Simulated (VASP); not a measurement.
# RbCl (Pm-3m) in VASP: further runs

The runs below take RbCl through single point, relaxation of cell and atoms, with PBE.

Program: VASP 6.6.1. These are calculated values, not measurements. Logs are shortened: lines on timing, memory, paths and dates and some standing lists are left out, and cuts for length are marked.

**1. The crystal as given**

The structure is cubic, space group Pm-3m (No. 221). The conventional cell has a = 4.003 Å, b = 4.003 Å, c = 4.003 Å, α = 90.00°, β = 90.00°, γ = 90.00°. Rb (site symmetry m-3m) has 8 Cl at 3.47 Å as nearest neighbours. Cl (site symmetry m-3m) is surrounded by 8 Rb at 3.47 Å.

The cell was built by a generator and needn't be a form met in nature.

**2. Single point, PBE**

Contents of INCAR:

```
ALGO = Normal
EDIFF = 1E-7
ENCUT = 520
GGA = PE
ISIF = 2
ISMEAR = 0
LASPH = T
LCHARG = F
LREAL = F
LWAVE = F
NBANDS = 15
NELM = 100
PREC = Accurate
SIGMA = 0.02
```

Contents of KPOINTS:

```
k-points
0
Gamma
  6 6 6
```

Contents of POSCAR:

```
RbCl
1.0
    4.0029260536      0.0000000000      0.0000000000
    0.0000000000      4.0029260536      0.0000000000
    0.0000000000      0.0000000000      4.0029260536
Rb Cl
1 1
Direct
    0.5000000000      0.5000000000      0.5000000000
    0.0000000000      0.0000000000      0.0000000000
```

Potentials or basis: VASP PAW PBE potentials, release 64 (Rb_sv, Cl).

The run is started by

```sh
$ cat potpaw_PBE.64/Rb_sv/POTCAR potpaw_PBE.64/Cl/POTCAR > POTCAR
$ mpirun -np 1 vasp_std > vasp.out
```

OUTCAR:

```text
EDIFF = 1E-7
   ENCUT = 520
   GGA = PE
   ISIF = 2
   ISMEAR = 0
   LASPH = T
   LREAL = F
   NELM = 100
   PREC = Accurate

 ion  position               nearest neighbor table
   1  0.500  0.500  0.500-   2 3.47   2 3.47   2 3.47   2 3.47   2 3.47   2 3.47   2 3.47   2 3.47

   2  0.000  0.000  0.000-   1 3.47   1 3.47   1 3.47   1 3.47   1 3.47   1 3.47   1 3.47   1 3.47

  LATTYP: Found a simple cubic cell.
 ALAT       =     4.0029260536

  Lattice vectors:

 A1 = (   4.0029260536,   0.0000000000,   0.0000000000)
 A2 = (   0.0000000000,   4.0029260536,   0.0000000000)
 A3 = (   0.0000000000,   0.0000000000,   4.0029260536)

Analysis of symmetry for initial positions (statically):
=====================================================================
 Subroutine PRICEL returns:
 Original cell was already a primitive cell.

 Routine SETGRP: Setting up the symmetry group for a
 simple cubic supercell.

 Subroutine GETGRP returns: Found 48 space group operations
 (whereof 48 operations were pure point group operations)
 out of a pool of 48 trial point group operations.

The static configuration has the point symmetry O_h .

Analysis of symmetry for dynamics (positions and initial velocities):
=====================================================================
 Subroutine PRICEL returns:
 Original cell was already a primitive cell.

 Routine SETGRP: Setting up the symmetry group for a
 simple cubic supercell.

 Subroutine GETGRP returns: Found 48 space group operations
 (whereof 48 operations were pure point group operations)
 out of a pool of 48 trial point group operations.

The dynamic configuration has the point symmetry O_h .

 Subroutine INISYM returns: Found 48 space group operations
 (whereof 48 operations are pure point group operations),
 and found     1 'primitive' translations

----------------------------------------------------------------------------------------

                                     Primitive cell

  volume of cell :      64.1406

  direct lattice vectors                    reciprocal lattice vectors
     4.002926054  0.000000000  0.000000000     0.249817255  0.000000000  0.000000000
     0.000000000  4.002926054  0.000000000     0.000000000  0.249817255  0.000000000
     0.000000000  0.000000000  4.002926054     0.000000000  0.000000000  0.249817255

  length of vectors
[... 87 lines left out ...]
   PSTRESS=    0.0 pullay stress
   NELECT =      16.0000    total number of electrons
   NUPDOWN=      -1.0000    fix difference up-down
   EMIN   =  10.00;   EMAX   =-10.00  energy-range for DOS
   EFERMI =   0.00;   METHOD = LEGACY
   ISMEAR =     0;   SIGMA  =   0.02  broadening in eV -4-tet -1-fermi 0-gaus
   EFERMI_NEDOS =   21; number of points for ismear=-14 and -15
   IALGO  =     38    algorithm
   IMIX   =      4    mixing-type and parameters
     AMIX     =   0.40;   BMIX     =  1.00
     AMIX_MAG =   1.60;   BMIX_MAG =  1.00
  volume/ion in A,a.u.               =      32.07       216.42
  Fermi-wavevector in a.u.,A,eV,Ry     =   1.030554  1.947464 14.449942  1.062041
  Thomas-Fermi vector in A             =   2.164658
   LORBIT       =      0    0 simple, 1 ext, 2 COOP (PROOUT), +10 PAW based schemes
   GGA     = PE    functional components
   LHFCALC =     F    Hartree Fock is set to
   AEXX    =    0.0000 exact exchange contribution
   IVDW    =     0    specifies the selected vdW correction
   LEPSILON=     F    determine dielectric tensor
   LRPA    =     F    only Hartree local field effects (RPA)
 non-spin polarized calculation
 Gauss-broadening in eV      SIGMA  =   0.02
  energy-cutoff  :      520.00
  volume of cell :       64.14
 maximum number of plane-waves:      1755
 NGX is ok and might be reduce to    30
   NGX = 15   NGY = 15   NGZ = 15

 number of electron      15.9999998 magnetization

 Free energy of the ion-electron system (eV)
  ---------------------------------------------------
  ext. energy  EPLUGINS =         0.00000000
  ---------------------------------------------------
  free energy    TOTEN  =        -6.55333382 eV

  energy without entropy =       -6.55333382  energy(sigma->0) =       -6.55333382

 E-fermi :  -0.7933     XC(G=0):  -7.9376

 val. band max:       -0.9760614666   @ k =   0.5000   0.5000   0.0000
 cond. band min:       3.7737761301   @ k =   0.0000   0.0000   0.0000
 fundamental gap:      4.7498375967
 Fermi energy:        -0.7932712304

 k-point     1 :       0.0000    0.0000    0.0000
  band No.  band energies     occupation
      1     -25.6217      2.00000
      2     -13.2959      2.00000
      3      -9.5549      2.00000
      4      -9.5549      2.00000
      5      -9.5549      2.00000
      6      -1.0734      2.00000
      7      -1.0734      2.00000
      8      -1.0734      2.00000
      9       3.7738      0.00000
     10       5.2965      0.00000
     11       5.2965      0.00000
     12       9.8349      0.00000
     13       9.8349      0.00000
     14       9.8349      0.00000
[... 329 lines left out ...]
      2     -13.0263      2.00000
      3      -9.8368      2.00000
      4      -9.8368      2.00000
      5      -9.8368      2.00000
      6      -2.0836      2.00000
      7      -2.0836      2.00000
      8      -2.0836      2.00000
      9       8.4860      0.00000
     10       8.4860      0.00000
     11       8.4860      0.00000
     12       8.5197      0.00000
     13       8.5197      0.00000
     14       8.5197      0.00000
     15      12.0829      0.00000

------------------------ aborting loop because EDIFF is reached ----------------------------------------

  FORCE on cell =-STRESS in cart. coord.  units (eV):
  Direction    XX          YY          ZZ          XY          YZ          ZX
  --------------------------------------------------------------------------------------
  -------------------------------------------------------------------------------------
  Total       -0.0022209     -0.0022209     -0.0022209     -0.0000000      0.0000000      0.0000000
  in kB       -0.0554757     -0.0554757     -0.0554757     -0.0000000      0.0000000      0.0000000
  external PRESSURE =      -0.0554757 kB  Pullay stress =       0.0000000 kB

 VOLUME and BASIS-vectors are now :
 -----------------------------------------------------------------------------
  energy-cutoff  :      520.00
  volume of cell :       64.14
      direct lattice vectors                 reciprocal lattice vectors
     4.002926054  0.000000000  0.000000000     0.249817255  0.000000000  0.000000000
     0.000000000  4.002926054  0.000000000     0.000000000  0.249817255  0.000000000
     0.000000000  0.000000000  4.002926054     0.000000000  0.000000000  0.249817255

 POSITION                                       TOTAL-FORCE (eV/Angst)
 -----------------------------------------------------------------------------------
      2.00146      2.00146      2.00146         0.000000      0.000000      0.000000
      0.00000      0.00000      0.00000         0.000000      0.000000      0.000000
 -----------------------------------------------------------------------------------
    total drift:                                0.000000      0.000000      0.000000

  FREE ENERGIE OF THE ION-ELECTRON SYSTEM (eV)
  ---------------------------------------------------
  free  energy   TOTEN  =        -6.5533338219 eV

  energy  without entropy=       -6.5533338219  energy(sigma->0) =       -6.55333382
```

stdout:

```text
POSCAR found type information on POSCAR RbCl
 POSCAR found :  2 types and       2 ions
 scaLAPACK will be used
 LDA part: xc-table for (Slater+PW92), standard interpolation
 POSCAR, INCAR and KPOINTS ok, starting setup
 FFT: planning ... GRIDC
 FFT: planning ... GRID_SOFT
 FFT: planning ... GRID
 WAVECAR not read
 entering main loop
```

Wall time 11 s (1 thread of Intel Xeon Platinum 8488C (Sapphire Rapids), shared host); peak memory 0.17 GiB.

Results:

| Quantity | Value |
| --- | --- |
| Free energy | -6.5533 eV |
| Pressure | 0.0 GPa |
| Band gap on the k mesh | 4.75 eV, indirect (least direct gap 4.85 eV) |

**3. Relaxation of cell and atoms, PBE**

Contents of INCAR:

```
SYSTEM = RbCl
  ALGO = Normal
  EDIFF = 1E-6
  EDIFFG = -0.01
  ENCUT = 600
  GGA = PE
  IBRION = 2
  ISIF = 3
  ISMEAR = 0
  LASPH = .TRUE.
  LCHARG = .FALSE.
  LREAL = .FALSE.
  LWAVE = .FALSE.
  NELM = 60
  NSW = 100
  PREC = Accurate
  SIGMA = 0.02
```

Contents of KPOINTS:

```
k-points
0
G
  6 6 6
  0 0 0
```

POSCAR is that of step 2.

Potentials or basis: VASP PAW PBE potentials, release 64 (Rb_sv, Cl).

The run is started by

```sh
$ cat potpaw_PBE.64/Rb_sv/POTCAR potpaw_PBE.64/Cl/POTCAR > POTCAR
$ mpirun -np 1 vasp_std > vasp.out
```

Wall time 7.6 s (1 thread of Intel Xeon Platinum 8488C (Sapphire Rapids), shared host); peak memory 0.18 GiB.

The run converged. Its results:

| Item | Value |
| --- | --- |
| Free energy | -6.5536 eV |
| Pressure after relaxing | 0.0 GPa |
| Band gap on the k mesh | 4.75 eV, indirect (least direct gap 4.85 eV) |

Final structure:
```
CELL_PARAMETERS angstrom
4.00293 0.00000 0.00000
0.00000 4.00293 0.00000
0.00000 0.00000 4.00293
ATOMIC_POSITIONS crystal
Rb 0.50000 0.50000 0.50000
Cl 0.00000 0.00000 0.00000
```

Levels at points of the mesh, in eV from the valence-band top:
```tsv
k point	band 5	band 6	band 7	band 8	band 9	band 10	band 11	band 12
(0.00, 0.00, 0.00)	-8.58	-0.10	-0.10	-0.10	4.75	6.27	6.27	10.81
(0.50, 0.00, 0.00)	-8.52	-1.41	-0.18	-0.18	7.53	7.84	8.06	9.83
(0.50, 0.50, 0.00)	-8.48	-0.80	-0.80	0.00	6.15	6.87	8.80	8.80
(0.50, 0.50, 0.50)	-8.86	-1.11	-1.11	-1.11	9.46	9.46	9.46	9.50
```

Caveat: the relaxation stopped at its first step, so nothing moved.

(Part 1 of 2 ends here.)
